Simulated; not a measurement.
A single-point calculation of ZrS2 in the CdI2-type structure with a PAW code, at the level PBE. The cell was relaxed with r2SCAN+rVV10 and then strained (uniaxial -4.97 % along x, other directions held), with the atoms relaxed again with r2SCAN+rVV10; k points keep the names of the unstrained zone.

```yaml
crystal:
  lattice:
    - [3.4917814484, 0.0, 0.0]
    - [-1.7458907242, 3.1821229494, 0.0]
    - [0.0, 0.0, 5.8568562426]
  atoms:
    - { symbol: Zr, position: [0.0, 0.0, 0.0] }
    - { symbol: S, position: [0.3295121612, 0.6590243224, 0.2530733717] }
    - { symbol: S, position: [0.6704878388, 0.3409756776, 0.7469266283] }
kpoints:
  mp_grid: { grid: [12, 12, 4] }
  band_path:
    path:
      - [0.0, 0.0, 0.0]
      - [0.5, 0.0, 0.0]
      - [0.3333333333, 0.3333333333, 0.0]
      - [0.0, 0.0, 0.5]
      - [0.5, 0.0, 0.5]
      - [0.3333333333, 0.3333333333, 0.5]
      - [0.0, 0.5, 0.5]
    npoints: 1
hamiltonian:
  xc: pbe
scf:
  occupations: { method: fermi_dirac, width: 0.02 }
  n_extra_bands: 4
output:
  forces: true
  stress: true
  eigenvalues: true
```

Some lines of the output have been replaced by numbered gaps.
```
Pseudopotential: Zr, paw, valence charge 12, recommended cutoff 420 eV (normal)
Pseudopotential: S, paw, valence charge 6, recommended cutoff 420 eV (normal)
Functional definition: PBE
Crystal: 3 atoms, lattice volume = 65.077 Å³
Basis set: ecut = 420 eV, 1277 PW (Γ)
Bands: 16, of which v1, the nominal top of the filled ones, is band 12 counted from 1 (11 counted from 0)
Symmetry: 4 space group operations
Space group: C2/m (ITA 12)
k-points: 164 of 576
SCF 1 converged in 6 iterations: F = -5992.525264 eV  dr2 = 1.28e-8
Free energy (F): -5992.525264 eV
Fermi energy:    8.047283 eV
--- Forces (eV/Å), atoms counted from 1 ---
[1]
--- Stress (GPa, compression-positive) ---
[2]
--- Band table (eV; the first three rows and the last of 164) ---
  k-point 0: bands = […, 2.9758, 4.7910, 5.1398, 7.5095, 7.6826, 7.8308, 9.0732, 9.5113, 9.8374, 12.4858]
  k-point 1: bands = […, 3.4482, 4.8124, 5.1652, 6.7219, 7.4368, 7.7394, 9.0614, 9.4939, 10.1872, 12.6920]
  k-point 2: bands = […, 4.2132, 4.8379, 5.1917, 5.6413, 7.3635, 7.6508, 9.0404, 9.4760, 10.3627, 12.9202]
  k-point 163: bands = […, 3.6750, 3.8653, 5.1973, 5.2759, 5.8532, 6.2879, 9.7955, 9.9364, 11.7588, 12.5434]
```

**Question.** What stood in the gaps? They hold the forces, the stress.

**Answer.**
```
[1]
  atom   1  Zr      0.00000      0.00000      0.00000
  atom   2  S       0.00000    -0.01042      0.06231
  atom   3  S       0.00000      0.01042    -0.06231
[2]
        8.545872       0.000000       0.000000
        0.000000       2.441938      -0.192351
        0.000000      -0.192352       2.674251
  P = ⅓ Tr σ = 4.5540 GPa (45.540 kbar)
```

The PBE gap is indirect, 0.43 eV (Γ to L), below the direct gap of 1.20 eV at L. With the atoms held, the mean pressure is +4.55 GPa (compression positive). The largest force is 0.06 eV/Å.

Command: `dft run input.yaml --threads 4 --pin off --max-ram 3686MiB --backend cpu --events-out ev --progress --plain --runs-dir out`. Wall time 3 s on 4 threads of Arm Neoverse V1, on a shared host, load about 0.5 per core; peak host memory 0.45 GiB.

(Simulation; spin polarisation is off.)
